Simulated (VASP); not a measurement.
Crystal: Lu2Se3.

```
Lu Se
1.0
     4.05058    0.00000    0.00000
    -2.02529    3.50791    0.00000
     0.00000    0.00000   10.60520
Lu Se
2 3
Direct
  0.66667 0.33333 0.17519
  0.33333 0.66667 0.82481
  0.66667 0.33333 0.69599
  0.33333 0.66667 0.30401
  0.00000 0.00000 0.00000
```

The cell was built by a generator and needn't be a form met in nature.

Base run:

- Program: VASP 6.6.1
- Functional: PW91
- Potentials or basis: VASP PAW PBE potentials, release 64 (Lu, Se)
- Cutoff: 520 eV
- k mesh: 6 × 6 × 3
- Occupations: fermi-dirac, width 0.05 eV
- Spin: no spin polarisation

Its results: band gap on the k mesh 1.92 eV, indirect (least direct gap 2.55 eV); pressure 0.2 GPa; largest force 0.024 eV/Å.

Q: After a change of settings the same cell gave: band gap on the k mesh 2.00 eV, indirect (least direct gap 2.64 eV); pressure 2.8 GPa; largest force 0.233 eV/Å. Which change was it?
A. functional from PW91 to PBEsol
B. functional from PW91 to SCAN
C. functional from PW91 to BLYP
D. functional from PW91 to revPBE

A: C.

BLYP binds less tightly than PW91, so the same cell stands under more pressure.

Caveats: the PAW data sets were made with another functional, which shifts forces and pressure a little; spin-orbit coupling is left out, which moves the levels of the heavy elements; this functional lacks dispersion, which binds the layers, so the pressure and a relaxed spacing across them are unreliable.

Run times: 10 timed runs behind this (inputs of 5 atoms) took 8.9 to 33 min of wall time each (median 9.6 min), on one MPI rank of Intel Xeon Platinum 8488C (Sapphire Rapids). Of these: PBE band structure, 8.9 min; revPBE band structure, 9.5 min; BLYP band structure, 9.5 min; SCAN band structure, 33 min. The times give a sense of scale, and aren't a controlled comparison. The hosts were shared, so the times are rough.
